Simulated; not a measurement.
## Screening candidate structures of Ta₄In₃

The calculation used DFT PBE, scalar-relativistic, plane waves, PAW. The screen uses 420 eV, coarse Γ-centred meshes (up to 0.6 Å⁻¹ on the start cell), Gaussian smearing of 0.2 eV, tolerances of 0.08 eV/Å and 0.8 GPa and 16 steps at most, with the symmetry of each start kept. No spin polarisation. Energies are free energies per atom, good to about 0.1 eV/atom between metallic cells, end volumes are rough, and groups of ends are read at 0.1 Å.

The candidates are structure types from databases with the species swapped, cells proposed by chemical analogy and random cells on Wyckoff sites, with guessed sizes.

```csv
#,made from,sites,V start (Å³/atom)
1,random sites (P4/mmm),"Ta 4i; In 2f, 1a",20.8
2,proposed by analogy (I4/mmm),"Ta 4e, 4e; In 4e, 2a",19.5
3,random sites (P6/mmm),"Ta 3f, 1b; In 3g",22.1
4,random sites (F-43m),"Ta 16e; In 4b, 4c, 4a",22.5
5,random sites (I-43m),Ta 8c; In 6b,24.2
6,proposed by analogy (P6/mmm),"Ta 2e, 2d; In 3f",19.5
7,proposed by analogy (Fmmm),"Ta 8i, 8i; In 4a, 8i",19.5
8,random sites (Pm-3m),"Ta 1b, 3d; In 3c",22.8
9,random sites (P6/mmm),"Ta 3g, 1a; In 3f",23.7
10,proposed by analogy (I-43d),Ta 16c; In 12a,19.5
11,random sites (Pm-3m),"Ta 1a, 3c; In 3d",23.4
12,random sites (R-3m),"Ta 9d, 3a; In 9e",21.7
13,random sites (Pm-3m),"Ta 1a, 3d; In 3c",23.9
14,random sites (Im-3m),Ta 8c; In 6b,22.7
15,random sites (P4/mmm),"Ta 4i; In 1a, 2e",23.7
16,Si3As4 cell (P-43m),Ta 4e; In 3d,22.0
```

Question: What does the screen give?

Answer: The lowest end has space group Fmmm (No. 69) and 21.1 Å³/atom; only candidate 7 reaches it. The lowest start before relaxing, candidate 7, is that one. 1 other end lies within 0.1 eV/atom of it, so the top isn't resolved yet.

| # | E start (eV/atom) | E end (eV/atom) | end group | V end (Å³/atom) | finished | same end as |
| --- | --- | --- | --- | --- | --- | --- |
| 7 | 0.08 | 0.00 | Fmmm | 21.1 | yes | - |
| 2 | 0.11 | 0.01 | I4/mmm | 21.8 | yes | - |
| 6 | 0.29 | 0.25 | P6/mmm | 19.6 | yes | - |
| 12 | 0.38 | 0.25 | R-3m | 21.6 | yes | - |
| 10 | 0.33 | 0.31 | I-43d | 20.4 | yes | - |
| 5 | 0.83 | 0.63 | I-43m | 20.6 | yes | - |
| 14 | 0.69 | 0.65 | Im-3m | 21.1 | yes | - |
| 15 | 3.84 | 0.76 | P4/mmm | 22.9 | yes | - |
| 13 | 0.77 | 0.76 | Pm-3m | 24.7 | yes | - |
| 16 | 2.75 | 0.96 | P-43m | 26.5 | yes | - |
| 9 | 1.11 | 0.99 | P6/mmm | 22.9 | yes | - |
| 3 | 2.54 | 0.99 | P6/mmm | 22.8 | yes | 9 |
| 8 | 1.27 | 1.27 | Pm-3m | 23.6 | yes | - |
| 11 | 1.27 | 1.27 | Pm-3m | 23.4 | yes | 8 |
| 4 | 2.48 | 1.58 | F-43m | 32.9 | yes | - |
| 1 | 3.05 | 1.99 | P4/mmm | 27.6 | yes | - |

Energies count from the lowest end; groups are read at 0.1 Å. Ends are matched loosely, so a merged end can be a slightly distorted copy, and ends listed apart can be strained forms of one structure.

These runs have no spin–orbit coupling, which can matter for Ta. The runs shown took about 10 CPU minutes on Intel(R) Xeon(R) Platinum 8375C CPU @ 2.90GHz (Ice Lake), a shared host. Some structure types and database cells were kept out of the candidates from the start, so a known form may be missing.
